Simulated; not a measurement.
CuCl (rocksalt), relaxed with r2SCAN in a plane-wave code. Space group Fm-3m (No. 225), cubic; conventional cell a = 5.082 Å, 16.40 Å³ an atom. Cu has 6 Cl at 2.54 Å; Cl has 6 Cu at 2.54 Å.

The axes x, y and z are those of this cell:
```
Cu Cl
1.0
     0.00000    2.54077    2.54077
     2.54077    0.00000    2.54077
     2.54077    2.54077    0.00000
Cu Cl
1 1
Direct
  0.00000 0.00000 0.00000
  0.50000 0.50000 0.50000
```

Unstrained: With PBE the valence top lies at L and the conduction bottom at Γ, 0.365 eV higher; the smallest vertical gap, at X, is 1.788 eV. r2SCAN gives an indirect gap of 0.915 eV, from L to Γ; the least direct gap is 2.215 eV at X. With HSE06 the valence top lies at L and the conduction bottom at Γ, 2.323 eV higher; the smallest vertical gap, at X, is 4.205 eV. Meshes: PBE 8×8×8, r2SCAN 8×8×8, HSE06 6×6×6. Strains are changes of length per length. After each strain the atoms were relaxed again with r2SCAN within the symmetry that the strain leaves, so tilts or polar shifts that break it weren't tested; points keep the names that they have in the unstrained zone. Under uniaxial strain the other axes carry as much stress as the strained one: the cell is very soft in shear and may be mechanically unstable. All values are calculated for a non-magnetic cell, which may be hypothetical.

(1) For epitaxial +2.42 % in the plane normal to [111], how far does the free direction move, and what happens to the gap?

(2) Apply uniaxial +1.98 % along z, other directions held. How far does the gap move, against the unstrained cell?

(3) Apply uniaxial +5.07 % along x, other directions held. How far does the gap move, against the unstrained cell?

(4) Order the strained cells by their HSE06 gap, smallest first.
A. uniaxial +1.98 % along z, other directions held
B. uniaxial +5.07 % along x, other directions held
C. epitaxial +2.42 % in the plane normal to [111]

Results:

(1) The normal strain at zero normal stress is -3.31 %, 1.37 of the in-plane strain with the sign turned. PBE: the gap goes from 0.365 to 0.279 eV (-0.086 eV). r2SCAN: the gap goes from 0.915 to 0.819 eV (-0.096 eV). HSE06: the gap goes from 2.323 to 2.236 eV (-0.087 eV).

(2) PBE: the gap goes from 0.365 to 0.262 eV (-0.103 eV). r2SCAN: the gap goes from 0.915 to 0.801 eV (-0.114 eV). HSE06: the gap goes from 2.323 to 2.214 eV (-0.109 eV). The r2SCAN energy rises by 1.4 meV an atom.

(3) PBE: the gap goes from 0.365 to 0.133 eV (-0.232 eV); so small a gap is at the limit of these settings. r2SCAN: the gap goes from 0.915 to 0.655 eV (-0.260 eV). HSE06: the gap goes from 2.323 to 2.073 eV (-0.250 eV). The r2SCAN energy rises by 7.8 meV an atom.

(4) B (2.07 eV), A (2.21 eV), C (2.24 eV).

The meshes of the hybrids are coarse, so their gaps aren't converged to the digits shown.

Wall-clock times with 2 atoms in the input: PBE single point (4 runs), 0.62 to 0.95 s each; r2SCAN single point (4 runs), 1.6 to 2 s each; HSE06 single point (4 runs), 24 to 30 s each. They ran on 2 to 4 threads of Arm Neoverse V2 (where recorded). Launch command of the longest: `dft run input.yaml --threads 2 --pin off --max-ram 2211MiB --backend cpu --events-out ev --progress --plain --runs-dir out`. The times give a sense of scale, and aren't a controlled comparison. Some hosts were shared, so the times are rough. The program was a development build.
